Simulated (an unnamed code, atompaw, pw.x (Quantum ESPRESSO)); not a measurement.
**From atom to crystal: PAW (atompaw) potential for Li**

atompaw 4.2.0.5 input, output lines left out:

```
Li 3
GGA-PBE scalarrelativistic loggrid 1500 logderivrange -2 5 176
2 2 0 0 0 0
2 0 1
2 1 0
0 0 0
c
v
v
2
3.00 2.80 2.90 2.10
y
0.15
n
y
1.6
n
y
0.3
y
1.95
n
custom rrkj gramschmidtortho besselshape
3 0 troulliermartins
2.40
3.00
3.00
3.00
3.00
3.00
```

Atomic tests: cutoffs needed: 6 Ry and 6 Ry (the cutoffs (Ry, on a coarse ladder) from which the occupation-weighted sum of valence levels, in a spherical-Bessel basis at the reference potential, stays within 10 and 1 mRy of its value at 400 Ry); ghost test: no extra level below or beside the all-electron valence levels (s, p, d, f tested) (spherical-Bessel basis up to 400 Ry, 20 bohr box); lowest eigenvalue of the overlap operator: 0.15 (s channel).

Crystal test: fcc Li in pw.x 7.5, no spin, 13³ k-points, Fermi–Dirac smearing 0.01 Ry, cutoffs 40/400 Ry. The reference is all-electron LAPW (unnamed code) with the same functional, mesh and smearing; V0 and B0 come from Birch–Murnaghan fits to the pressures at five volumes. Errors are pseudo minus all-electron; Δ is the rms difference of the E(V) curves that follow from these fits, minima aligned, over ±6 % about the mean V0. Mesh and smearing are coarse, so the numbers serve the comparison and aren't converged zero-temperature values; the lattice is a test structure that the element need not adopt.

All-electron: a0 = 4.329 Å (V0 = 20.28 Å³/atom), B0 = 13.7 GPa.

How far does the potential miss the all-electron equation of state?

mean pressure error (GPa): +0.04; a0 (Å): 4.333; a0 error (%): +0.09; B0 error (%): +0.4; Δ (meV/atom): 0.2.

| V (Å³/atom) | P all-electron (GPa) | P pseudo (GPa) |
| --- | --- | --- |
| 19.331 | 0.71 | 0.76 |
| 19.839 | 0.31 | 0.35 |
| 20.348 | -0.05 | -0.01 |
| 20.857 | -0.37 | -0.34 |
| 21.365 | -0.66 | -0.63 |

At the middle volume, how do free energy and pressure move when the wave cutoff is lowered (ecutrho held at 400 Ry)?

```json
{"cutoff (Ry)": "18", "shift of F (meV/atom)": "+0.2", "shift of P (GPa)": "+0.00"}
{"cutoff (Ry)": "24", "shift of F (meV/atom)": "+0.1", "shift of P (GPa)": "-0.00"}
{"cutoff (Ry)": "32", "shift of F (meV/atom)": "+0.0", "shift of P (GPa)": "+0.00"}
```

The 8 pw.x runs together took about 94 s on one core of a shared server CPU.
